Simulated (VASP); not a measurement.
## Ga3Sb: relaxation of cell and atoms with PBE

The system is Ga3Sb.

```
Ga Sb
1.0
     4.06589   -0.04011   -0.05372
    -0.24000    5.06282   -0.03139
    -0.13900   -0.07839    8.61875
Ga Sb
6 2
Direct
  0.02082 0.51000 0.25439
  0.02340 0.51224 0.75300
  0.50013 0.48576 0.00652
  0.50153 0.48542 0.50553
  0.99991 0.91232 0.00272
  0.00038 0.91516 0.50310
  0.50942 0.05651 0.25266
  0.51174 0.05981 0.75347
```

The cell was built by a generator and needn't be a form met in nature.

```yaml
Program: VASP 6.6.1
Task: relaxation of cell and atoms
Functional: PBE
Potentials_or_basis: VASP PAW PBE potentials, release 64 (Ga_d, Sb)
Cutoff: 520 eV
k_mesh: 6 × 4 × 4
Occupations: gaussian, width 0.1 eV
Spin: no spin polarisation
Svx: parent c17, via cs
Further_INCAR_settings: ALGO = Normal; EDIFF = 1e-07; IBRION = 2; POTIM = 0.3; EDIFFG = -0.005; NSW = 60; ISIF = 3
```

| Property | Result |
| --- | --- |
| Relaxed volume | 22.16 Å³/atom |
| Relaxed cell | a = 4.067 Å, b = 5.069 Å, c = 8.621 Å, α = 90.89°, β = 91.63°, γ = 93.30° |
| Space group after relaxing (to 0.05 Å) | P1 (No. 1) |
| Energy gained by relaxing | 0.0 meV/atom |
| Ionic steps | 11 |
| Pressure after relaxing | 0.0 GPa |
| Largest force after relaxing | 0.004 eV/Å |
| Band gap on the k mesh | none (metal or under the smearing width) |

Forces in eV/Å, atoms in the order of the input:
```
Ga  -0.002  0.001 -0.001
Ga  -0.004 -0.001  0.001
Ga   0.000 -0.001 -0.001
Ga  -0.001  0.000  0.000
Ga   0.001 -0.001  0.000
Ga   0.001 -0.002  0.000
Sb   0.002  0.003  0.001
Sb   0.002  0.000  0.000
```

The path:
```csv
step,energy change (eV),largest force (eV/Å),pressure (GPa),volume (Å³)
1,0.0000,0.0106,0.01,177.28
2,0.0000,0.0093,0.03,177.31
3,-0.0001,0.0083,0.01,177.37
4,-0.0001,0.0072,-0.03,177.51
5,-0.0001,0.0071,-0.01,177.44
6,-0.0001,0.0062,0.02,177.41
7,-0.0001,0.0062,0.02,177.40
8,-0.0001,0.0058,0.02,177.39
9,-0.0001,0.0051,0.01,177.35
10,-0.0002,0.0039,0.04,177.28
11,-0.0002,0.0039,0.02,177.31
```

Final structure:
```yaml
crystal:
  lattice:
    - [4.06604, -0.04088, -0.05206]
    - [-0.24101, 5.06280, -0.03413]
    - [-0.13551, -0.08285, 8.61993]
  atoms:
    - { symbol: Ga, position: [0.02124, 0.51024, 0.25414] }
    - { symbol: Ga, position: [0.02352, 0.51189, 0.75308] }
    - { symbol: Ga, position: [0.49888, 0.48560, 0.00672] }
    - { symbol: Ga, position: [0.50014, 0.48611, 0.50579] }
    - { symbol: Ga, position: [0.00005, 0.91166, 0.00259] }
    - { symbol: Ga, position: [0.00071, 0.91414, 0.50300] }
    - { symbol: Sb, position: [0.51048, 0.05731, 0.25279] }
    - { symbol: Sb, position: [0.51231, 0.06027, 0.75327] }
```

Levels at points of the mesh, in eV from the Fermi level:
| k point | band 41 | band 42 | band 43 | band 44 | band 45 | band 46 | band 47 | band 48 |
| --- | --- | --- | --- | --- | --- | --- | --- | --- |
| (0.00, 0.00, 0.00) | -2.11 | -1.98 | -1.44 | -0.53 | 0.79 | 1.89 | 1.91 | 2.00 |
| (0.50, 0.00, 0.00) | -1.70 | -1.21 | -1.10 | -1.03 | -0.59 | -0.19 | 0.23 | 0.34 |
| (0.00, 0.50, 0.00) | -0.78 | 0.04 | 0.08 | 0.46 | 1.16 | 1.32 | 1.54 | 1.81 |
| (0.50, 0.50, 0.00) | -4.23 | -3.15 | -0.41 | 0.43 | 0.70 | 0.86 | 1.23 | 1.69 |
| (0.00, 0.00, 0.50) | -1.56 | -1.56 | 0.06 | 0.09 | 1.05 | 1.08 | 1.51 | 1.51 |
| (0.50, 0.00, 0.50) | -2.20 | -2.19 | -1.46 | -1.43 | -0.55 | -0.52 | 1.11 | 1.13 |
| (0.00, 0.50, 0.50) | -0.14 | -0.13 | 0.46 | 0.47 | 0.79 | 0.80 | 2.17 | 2.17 |
| (0.50, 0.50, 0.50) | -2.50 | -2.49 | -2.07 | -2.07 | -1.24 | -1.23 | 3.46 | 3.47 |

Wall time 3.9 min on 8 MPI ranks on Intel(R) Xeon(R) 6975P-C (Granite Rapids), with other jobs on the host, peak memory 0.56 GiB a rank.

The run has no spin-orbit coupling, so splittings on Sb are missing.
